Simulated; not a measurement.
Computed with an electronic-structure code, DFT PBE, scalar-relativistic, plane waves, PAW. Cutoff 420 eV, Γ-centred meshes of about 0.25 Å⁻¹ or finer for metals and 0.3 Å⁻¹ for insulators (2π included), Gaussian smearing. These runs have no spin polarisation.

Temperature and zero-point effects are left out.

Compare these two cells of V2S5, each relaxed at this level.

A.

```cif
data_structure
_symmetry_space_group_name_H-M 'P31m'
_symmetry_Int_Tables_number 157
_cell_length_a 6.3937
_cell_length_b 6.3937
_cell_length_c 6.6673
_cell_angle_alpha 90.000
_cell_angle_beta 90.000
_cell_angle_gamma 120.000
_cell_volume 236.04
loop_
_atom_site_label
_atom_site_type_symbol
_atom_site_symmetry_multiplicity
_atom_site_Wyckoff_symbol
_atom_site_fract_x
_atom_site_fract_y
_atom_site_fract_z
_atom_site_occupancy
V1 V 2 b 0.33333 0.66667 0.15670 1
S1 S 2 b 0.33333 0.66667 0.45995 1
S2 S 3 c 0.00000 0.34982 0.03890 1
```

B.

```cif
data_structure
_symmetry_space_group_name_H-M 'Pmmn:1'
_symmetry_Int_Tables_number 59
_cell_length_a 4.3271
_cell_length_b 13.9344
_cell_length_c 6.7046
_cell_angle_alpha 90.000
_cell_angle_beta 90.000
_cell_angle_gamma 90.000
_cell_volume 404.25
loop_
_atom_site_label
_atom_site_type_symbol
_atom_site_symmetry_multiplicity
_atom_site_Wyckoff_symbol
_atom_site_fract_x
_atom_site_fract_y
_atom_site_fract_z
_atom_site_occupancy
V1 V 4 e 0.50000 0.35229 0.90388 1
S1 S 4 e 0.50000 0.36349 0.60458 1
S2 S 2 a 0.50000 0.50000 0.03662 1
S3 S 4 e 0.00000 0.31772 0.01908 1
```

Problem. Which is lower in energy, and by how much?

Solution. They are level within the accuracy (under 1 meV/atom apart). A has space group P31m (No. 157), 33.7 Å³/atom and a gap of 1.55 eV on its mesh; B has space group Pmmn (No. 59), 28.9 Å³/atom and a gap of 0.62 eV. Counting S atoms around V (those within 1.25 times the shortest such distance or 1.15 times the sum of covalent radii; a plus sign parts nearer from farther groups), A has V 1+3 and B has V 1+4. In A, V is surrounded by 1 S at 2.02 Å and 3 S at 2.22 Å; around S on a site of symmetry 3 lies 1 V at 2.02 Å; S on a site of symmetry m is surrounded by 2 V at 2.22 Å. In B, V is surrounded by 1 S at 2.01 Å and 4 S at 2.24–2.42 Å; around S on a site of symmetry m lies 1 V at 2.01 Å; S on a site of symmetry mm2 is surrounded by 2 V at 2.24 Å; 1 more site not described. Both come from trial cells of a structure search, whose lowest cell (P-3m1, 28.8 Å³/atom) lies 135 meV/atom below the lower of the two.

No dispersion correction is applied, so the spacing and binding between layers, chains or molecules are poorly described (P31m, Pmmn), and this can change margins and order among such cells. Kohn–Sham gaps at this level usually fall short of measured ones. No Hubbard U is applied to the 3d shell of V. Trial moments fell under 0.15 μB along the way in P31m and Pmmn; another start might hold them. Cells relaxed within their symmetry can be saddle points. Some structure types and database cells were kept out of the candidates from the start, so a known form may be missing.

Time and hardware: 5 of the runs behind this (PBE cell relaxation; inputs of 7 to 14 atoms) took 33 s to 22 min of wall time each (median 4.1 min), on one thread of Intel Xeon Platinum 8259CL (Skylake/Cascade Lake). Launch command: `dft run input.yaml --threads 1 --pin off --max-ram 2560MiB --backend cpu --events-out ev --progress --plain --runs-dir out`. The hosts were shared, so the times are rough. The program was a development build.
